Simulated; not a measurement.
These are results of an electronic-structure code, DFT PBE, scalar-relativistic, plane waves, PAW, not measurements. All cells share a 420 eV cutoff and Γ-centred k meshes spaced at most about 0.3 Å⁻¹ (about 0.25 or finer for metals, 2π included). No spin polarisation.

These are static total energies at zero pressure.

Question: Order these relaxed structures of Zn2O by energy, lowest first, with the energy over the lowest of them.
A.

```cif
data_structure
_symmetry_space_group_name_H-M 'I4_1/amd:1'
_symmetry_Int_Tables_number 141
_cell_length_a 4.9828
_cell_length_b 4.9828
_cell_length_c 6.3334
_cell_angle_alpha 90.000
_cell_angle_beta 90.000
_cell_angle_gamma 90.000
_cell_volume 157.25
loop_
_atom_site_label
_atom_site_type_symbol
_atom_site_symmetry_multiplicity
_atom_site_Wyckoff_symbol
_atom_site_fract_x
_atom_site_fract_y
_atom_site_fract_z
_atom_site_occupancy
Zn1 Zn 8 e 0.00000 0.00000 0.30092 1
O1 O 4 a 0.00000 0.00000 0.00000 1
```

B.

```cif
data_structure
_symmetry_space_group_name_H-M 'I4_1/amd:1'
_symmetry_Int_Tables_number 141
_cell_length_a 2.7549
_cell_length_b 2.7549
_cell_length_c 19.2255
_cell_angle_alpha 90.000
_cell_angle_beta 90.000
_cell_angle_gamma 90.000
_cell_volume 145.91
loop_
_atom_site_label
_atom_site_type_symbol
_atom_site_symmetry_multiplicity
_atom_site_Wyckoff_symbol
_atom_site_fract_x
_atom_site_fract_y
_atom_site_fract_z
_atom_site_occupancy
Zn1 Zn 8 e 0.00000 0.00000 0.43163 1
O1 O 4 a 0.00000 0.00000 0.00000 1
```

Answer: A (0 meV/atom), B (175 meV/atom). Forms: A I4_1/amd; B I4_1/amd. Counting O atoms around Zn (those within 1.25 times the shortest such distance or 1.15 times the sum of covalent radii, 1.27 where that leaves under three; the shortest distance is added where it exceeds 1.18 times the sum of covalent radii): A has Zn 1; B has Zn 4 from 2.3 Å. Both come from invented guesses. The lowest form computed isn't among them: it has space group P3m1 (No. 156), 13.9 Å³/atom and lies 213 meV/atom below the best shown.

Cells relaxed within their symmetry can be saddle points. Some structure types and database cells were kept out of the candidates from the start, so a known form may be missing.
